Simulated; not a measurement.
All numbers below come from an electronic-structure code, DFT PBE, scalar-relativistic, plane waves, PAW. All cells share a 420 eV cutoff and Γ-centred k meshes spaced at most about 0.3 Å⁻¹ (about 0.25 or finer for metals, 2π included). No spin polarisation in the final relaxations.

Temperature and zero-point effects are left out.

Two forms of Zn2Cd3O5 were relaxed alike.

A.

```xyz
10
Lattice="2.4076 -2.6889 0.0000 2.4076 2.6889 0.0000 -2.3994 0.0000 10.3390" Properties=species:S:1:pos:R:3 pbc="T T T"
Zn    1.0287    0.2869    7.1876
Zn    1.3870    0.2869    3.1515
Cd    1.2079   -2.3834    5.1695
Cd   -1.2273    0.2588    9.2613
Cd    3.6430    0.2588    1.0778
O    -0.9054   -0.4695    7.2090
O     1.2805   -0.1644    9.1667
O     1.1352   -0.1644    1.1724
O     3.3211   -0.4695    3.1301
O     1.2079   -0.1297    5.1695
```

B.

```xyz
10
Lattice="-1.6422 1.6422 11.4374 1.6422 -1.6422 11.4374 1.6422 1.6422 -11.4374" Properties=species:S:1:pos:R:3 pbc="T T T"
Zn    0.0000    0.0000   13.6758
Zn    0.0000    0.0000    9.1990
Cd    0.0000    0.0000    0.0000
Cd    0.0000    0.0000    4.5294
Cd    0.0000    0.0000   18.3454
O     0.0000    0.0000    2.2589
O     0.0000    0.0000   15.8498
O     0.0000    0.0000    7.0250
O     0.0000    0.0000   20.6159
O     0.0000    0.0000   11.4374
```

Task: Which form is favoured at zero pressure, and by what margin per atom?

Result: A is lower, by 26 meV/atom. A has space group C2 (No. 5), 13.4 Å³/atom and no gap on its mesh; B has Zn and Cd ordered on rock salt sites, space group I4/mmm (No. 139), 12.3 Å³/atom and no gap. Counting O atoms around Cd and Zn (those within 1.25 times the shortest such distance or 1.15 times the sum of covalent radii, 1.27 where that leaves under three), A has Zn 4, Cd 5 and B has Zn 6, Cd 6. The lower one is the more open, so pressure narrows the difference. In A, Zn has 4 O at 1.99–2.08 Å; Cd on a site of symmetry 2 is surrounded by 3 O at 2.20–2.25 Å and 2 O at 2.45 Å; around O on a site of symmetry 1 lie 2 Zn at 1.99–2.08 Å and 2 Cd at 2.20 Å; 3 more sites not described. In B, Zn is surrounded by 6 O at 2.17–2.32 Å; around Cd on a site of symmetry 4/mmm lie 6 O at 2.26–2.32 Å; around O on a site of symmetry 4mm lie 2 Cd at 2.26–2.27 Å and 4 Zn at 2.32 Å; 3 more sites not described. Both come from invented guesses.

The zero gap of C2, I4/mmm may come from the functional, which often closes small gaps. Cells relaxed within their symmetry can be saddle points. The C2 cell of Zn2Cd3O5 came from shaking the I4/mmm one.

Time and hardware: of two of the runs behind this (PBE cell relaxation; inputs of 10 atoms), the shorter took 5.2 min of wall time and the longer 7.4 min, on 4 threads of Intel Xeon at 2.5 GHz (Skylake/Cascade Lake). Launch command: `dft run input.yaml --threads 4 --pin off --max-ram 8192MiB --backend cpu --events-out ev --progress --plain --runs-dir out`. The hosts were shared, so the times are rough. The program was a development build.
